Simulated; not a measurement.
Here is a calculation.

Contents of input.yaml:

```yaml
crystal:
  lattice:
    - [0.0, 2.82125339, 2.82125339]
    - [2.82125339, 0.0, 2.82125339]
    - [2.82125339, 2.82125339, 0.0]
  atoms:
    - { symbol: Al, position: [0.5, 0.5, 0.5] }
    - { symbol: P, position: [0.0, 0.0, 0.0] }
hamiltonian:
  xc: rpbe
  pseudopotentials: { kind: paw }
  dispersion: d4
kpoints:
  mp_grid: { grid: [8, 8, 8] }
scf:
  occupations: { method: fermi_dirac, width: 0.05 }
output:
  forces: true
  stress: true
  eigenvalues: true
relax:
  f_tol: 0.01
  max_steps: 40
  cell: { stress_tol: 0.05 }
```

Potentials or basis: built-in PAW.

Run with:

```console
$ dft run input.yaml --threads 2 --pin off --max-ram 5632MiB --backend cpu --events-out ev --progress --plain --runs-dir out
```

Q: Predict the relaxed cell.

A: a = 3.516 Å, b = 3.516 Å, c = 3.516 Å, α = 60.00°, β = 60.00°, γ = 60.00°.

Q: Predict the band gap on the k mesh.

A: None (metal or under the smearing width).

Q: Estimate the space group after relaxing (to 0.05 Å).

A: Fm-3m (No. 225).

Final structure:
```xyz
2
Lattice="0.0000 2.4860 2.4860 2.4860 0.0000 2.4860 2.4860 2.4860 0.0000" Properties=species:S:1:pos:R:3 pbc="T T T"
Al    2.4860    2.4860    2.4860
P     0.0000    0.0000    0.0000
```

Timing: the RPBE+D4 cell relaxation behind this (2 atoms in its input) took 3.2 s of wall time on 2 threads of Arm Neoverse V2, with a peak memory of 0.29 GiB. The host was shared, so the time is rough. The program was a development build.
